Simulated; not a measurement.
The elements of this relaxed trial crystal are hidden behind letters.

```
lattice vectors (Å)
   1.5289    0.8827    7.4630
  -1.5289    0.8827    7.4630
   0.0000   -1.7654    7.4630
fractional positions
X 0.2231 0.2231 0.2231
X 0.7769 0.7769 0.7769
X 0.0000 0.0000 0.0000
Z 0.6124 0.6124 0.6124
Z 0.3876 0.3876 0.3876
```

Method: DFT PBE, scalar-relativistic, plane waves, PAW. Settings of the last relaxation (5-atom cell): 420 eV, 12×12×12 k points, Gaussian smearing of 0.10 eV, no spin polarisation.

* Space group: R-3m (No. 166)
* Conventional cell: a = 3.058 Å, c = 22.389 Å
* Volume per atom: 12.09 Å³
* Density: 2.88 g/cm³
* Formation energy: −2.01 eV/atom
* Gap on the 12×12×12 mesh of the 5-atom cell: 0 eV (a metal)

Energies are uncorrected and count from the elements' standard states at the same level.

Question: X is an s-block element of period 3 and Z is a p-block element of period 2. Which elements are they?

Answer: X = Mg, Z = O, so the formula is Mg3O2, here in the anti-tetradymite type. Density times volume gives a mean mass of 2.88 × 12.09/1.6605 = 21.0 u per atom, and this set has 21.0 u. Among the elements that the hints allow, noble gases aside, only these give it. Around Mg on a site of symmetry 3m lie 3 O at 2.16 Å; around Mg on a site of symmetry -3m lie 6 O at 2.14 Å; O is surrounded by 6 Mg at 2.14–2.16 Å.

A later test with randomly moved atoms came back to the same energy, though modes that don't fit the test's cell weren't probed.

Wall-clock times with 5 atoms in the input, where recorded: PBE single point (2 runs), 15 s each; PBE cell relaxation (2 runs), 26 s to 2.4 min each. They ran on one thread of AMD EPYC (Zen 3). Launch command: `dft run input.yaml --threads 1 --pin off --max-ram 2560MiB --backend cpu --events-out ev --progress --plain --runs-dir out`. Each time covers all that its run computed. The hosts were shared, and the program was a development build.
